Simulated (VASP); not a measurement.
In TlCl (CsCl type) the Tl atom of the primitive cell, with all its periodic images, is moved by 0.06 Å along [111].

```xyz
2
Lattice="3.9000 0.0000 0.0000 0.0000 3.9000 0.0000 0.0000 0.0000 3.9000" Properties=species:S:1:pos:R:3 pbc="T T T"
Tl    0.0346    0.0346    0.0346
Cl    1.9500    1.9500    1.9500
```

All numbers below come from VASP 6.6.1, PBE, plane waves, standard recommended PAW potentials.

Cutoff 341 eV; orbitals from an earlier step on the same cell; potentials Tl_d Cl; PREC = Accurate; k-mesh 4×4×4 Γ-centred; Fermi–Dirac smearing of 0.05 eV; no spin polarisation; no spin–orbit coupling.

Task: What force results?

Result: The force on it along the displacement is -0.0012 eV/Å, a force constant of 0.02 eV/Å². On a mesh this coarse the force constant of so soft a mode can lie far from its converged value, in sign too.

```tsv
atom	Fx (eV/Å)	Fy (eV/Å)	Fz (eV/Å)
Tl1	-0.0007	-0.0007	-0.0007
Cl2	0.0007	0.0007	0.0007
```

The k-mesh is modest, so these values aren't fully converged in k. Spin–orbit coupling is left out, which matters for 6p elements such as Tl, Pb and Bi.

The VASP run behind this (2 atoms in its input) took 3.6 s of wall time on one MPI rank (processor not recorded). Launch command: `vasp_std`. The host was shared with other jobs.
